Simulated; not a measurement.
# GdAg (CsCl type): zero-pressure volume and bulk modulus with r²SCAN

One table from this session's results is given with a row withheld; the runs are named, their logs left out.

Computed with an electronic-structure code (DFT r²SCAN with U = 4 eV on Gd 4f, scalar-relativistic, plane waves, PAW, unless a step's input says otherwise).

1 further run of the same task is left out (set aside as unsound or not needed).

### The starting structure

It takes space group Pm-3m (No. 221, cubic). Conventional cell: a = 3.660 Å, b = 3.660 Å, c = 3.660 Å, α = 90.00°, β = 90.00°, γ = 90.00°. Gd (site symmetry m-3m) has 8 Ag at 3.17 Å as nearest neighbours. Ag (site symmetry m-3m) is surrounded by 8 Gd at 3.17 Å.

Coordinates:

```
Gd Ag
1.0
     3.66000    0.00000    0.00000
     0.00000    3.66000    0.00000
     0.00000    0.00000    3.66000
Gd Ag
1 1
Direct
  0.00000 0.00000 0.00000
  0.50000 0.50000 0.50000
```

At PBE+U (U_eff = 6 eV on Gd 4f), an earlier run found 1.19 GPa for this cell of 24.514 Å³/atom (8×8×8 mesh), metallic, moments in the atoms' spheres Gd 7.14 μB.

Set-up of the first run:

input.yaml

```yaml
crystal:
  lattice:
    - [3.6599976112, 0.0, 0.0]
    - [0.0, 3.6599976112, 0.0]
    - [0.0, 0.0, 3.6599976112]
  atoms:
    - { symbol: Gd, position: [0.0, 0.0, 0.0], spin: 7.86 }
    - { symbol: Ag, position: [0.5, 0.5, 0.5] }
basis:
  ecutwfc: 500
  ecutrho_ratio: 4
kpoints:
  mp_grid: { grid: [8, 8, 8] }
hamiltonian:
  xc: r2scan
  hubbard: { sites: [{ species: Gd, l: f, u_eff: 4.0 }] }
scf:
  occupations: { method: gaussian, width: 0.05 }
  lower_state_search: "off"
output:
  forces: true
  stress: true
  eigenvalues: true
  populations: true
  hubbard: { sites: [{ species: Gd, l: f }] }
magnetization:
  spin_polarized: true
checkpoint:
  read: start.run
  write: ck
  compress: false
  write_wavefunctions: false
  write_every: 100000
```

start.run holds the state of a PBE+U run on this cell.

On the command line:

```
$ dft run input.yaml --threads 4 --pin off --max-ram 6144MiB --backend cpu --events-out ev --progress --plain --runs-dir out
```

Steps of the session up to this table: At the given cell; Stepping to 24.416 Å³/atom; Volume × 0.98 of the new zero; Volume × 1.02 of the new zero; Volume × 0.96 of the new zero; Volume × 1.04 of the new zero.

One of the session's tables, all rows but one given; the rest of the session is left out.

It belongs to the step «Energy and pressure against volume». 

| volume (Å³/atom) | energy (meV/atom) | pressure (GPa) |
| --- | --- | --- |
| 23.439 | 9.35 | 3.10 |
| 23.928 | 2.35 | 1.49 |
| 24.416 | 0.00 | 0.05 |
| 24.904 | ? | ? |
| 25.392 | 7.61 | -2.39 |

**Question.** Estimate the row for volume (Å³/atom) = 24.904.

Worked estimate for «energy (meV/atom)». A straight line through the neighbours (24.416, 0.00) and (25.392, 7.61) gives 0.00 + (7.61 − 0.00) × (24.904 − 24.416) / (25.392 − 24.416) = 3.81; a parabola fitted to 3 rows on both sides gives 1.75.

**Answer.** energy (meV/atom): 1.91; pressure (GPa): -1.24. In «energy (meV/atom)» the line misses by +1.90 and the parabola by -0.16.

To keep in mind: Warnings in the runs' records: filled band counts differ across k points, stability check not made.

Wall times with 2 atoms in the input, where recorded: PBE+U single point, 3 s; r2SCAN+U single point (6 runs), 9.4 to 46 s each. They ran on 4 threads of Arm Neoverse V1. This isn't a like-for-like benchmark. The hosts were shared, and the program was a development build.
